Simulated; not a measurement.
# Structure search for Zr₃Al₂N₅

These are results of DFT PBE, scalar-relativistic, plane waves, PAW, not measurements. All cells share a 420 eV cutoff and Γ-centred k meshes spaced at most about 0.3 Å⁻¹ (about 0.25 or finer for metals, 2π included). No spin polarisation.

The zero of energy is the elements' standard structures at the same level (N₂ as a molecule); no fitted shifts are applied.

All energies are static (0 K, no zero-point motion). Larger cells and other orderings weren't all tried, so the list isn't exhaustive.

Invented guesses were relaxed alike, and ends that match in structure were merged. ΔE counts from the first row. Coordination counts N atoms around Al and Zr (those within 1.25 times the shortest such distance or 1.15 times the sum of covalent radii, 1.27 where that leaves under three; a plus sign parts nearer from farther groups). The ends were matched against large subsets of the Crystallography Open Database and the Materials Project, so a missing match doesn't prove that a structure is unreported.

```csv
#,reached from,type and space group,atoms,Å³/atom,coordination,ΔE (meV/atom),gap on mesh (eV),in databases
1,Zr and Al ordered on rock salt sites,I4/mmm (No. 139),10,11.0,"Zr 6, Al 2+4",0,0.00,no match
2,Zr and Al ordered on rock salt sites,Immm (No. 71),10,10.8,"Zr 6, Al 6",15,0.00,no match
3,Zr and Al ordered on rock salt sites,I4/mmm (No. 139),10,11.0,"Zr 6, Al 1+5",93,0.00,no match
```

The lowest: Space group I4/mmm (No. 139), tetragonal, a = 3.176 Å, c = 21.717 Å. Around Zr on a site of symmetry 4/mmm lie 4 N at 2.25 Å, 2 N at 2.44 Å and 12 Zr at 3.18 Å; Zr on a site of symmetry 4mm is surrounded by 6 N at 2.24–2.25 Å, 4 Al at 3.15 Å and 8 Zr at 3.18 Å; Al is surrounded by 2 N at 1.92–2.01 Å, 4 N at 2.25 Å, 4 Al at 2.97 Å and 4 Zr at 3.15 Å; N on a site of symmetry 4mm has 1 Al at 2.01 Å, 4 Zr at 2.25 Å and 1 Zr at 2.44 Å; N on a second site of symmetry 4mm has 1 Al at 1.92 Å, 1 Zr at 2.24 Å and 4 Al at 2.25 Å; 1 more site not described. Its energy over the elements is −1.38 eV/atom. A negative formation energy is needed for stability but isn't enough: competing phases decide. An observed structure of this formula, if there is one, may be missing.

```cif
data_structure
_symmetry_space_group_name_H-M 'P 1'
_symmetry_Int_Tables_number 1
_cell_length_a 11.0882
_cell_length_b 11.0882
_cell_length_c 11.0882
_cell_angle_alpha 163.532
_cell_angle_beta 163.532
_cell_angle_gamma 23.372
_cell_volume 109.53
loop_
_atom_site_label
_atom_site_type_symbol
_atom_site_fract_x
_atom_site_fract_y
_atom_site_fract_z
_atom_site_occupancy
Zr1 Zr 0.00000 0.00000 0.00000 1
Zr2 Zr 0.60353 0.60353 0.00000 1
Zr3 Zr 0.39647 0.39647 0.00000 1
Al1 Al 0.20518 0.20518 0.00000 1
Al2 Al 0.79482 0.79482 0.00000 1
N1 N 0.11250 0.11250 0.00000 1
N2 N 0.70663 0.70663 0.00000 1
N3 N 0.29337 0.29337 0.00000 1
N4 N 0.88750 0.88750 0.00000 1
N5 N 0.50000 0.50000 0.00000 1
```

The second: Space group Immm (No. 71), orthorhombic, a = 3.079 Å, b = 4.474 Å, c = 15.747 Å. Zr on a site of symmetry mm2 is surrounded by 6 N at 2.22–2.30 Å, 5 Al at 3.05–3.17 Å and 7 Zr at 3.08–3.19 Å; Zr on a site of symmetry mmm has 2 N at 2.24 Å, 4 N at 2.37 Å, 10 Zr at 3.08–3.15 Å and 2 Al at 3.23 Å; Al is surrounded by 4 N at 2.04–2.10 Å, 2 N at 2.24 Å, 6 Zr at 3.05–3.23 Å and 6 Al at 3.06–3.08 Å; around N on a site of symmetry mm2 lie 2 Al at 2.10 Å and 4 Zr at 2.25–2.37 Å; 2 more sites not described. Counting N atoms around Al and Zr, the first has Zr 6, Al 2+4 and the second has Zr 6, Al 6. Cells relaxed within their symmetry can be saddle points. Some candidate types were left out of the draw beforehand, so a known form may be missing.
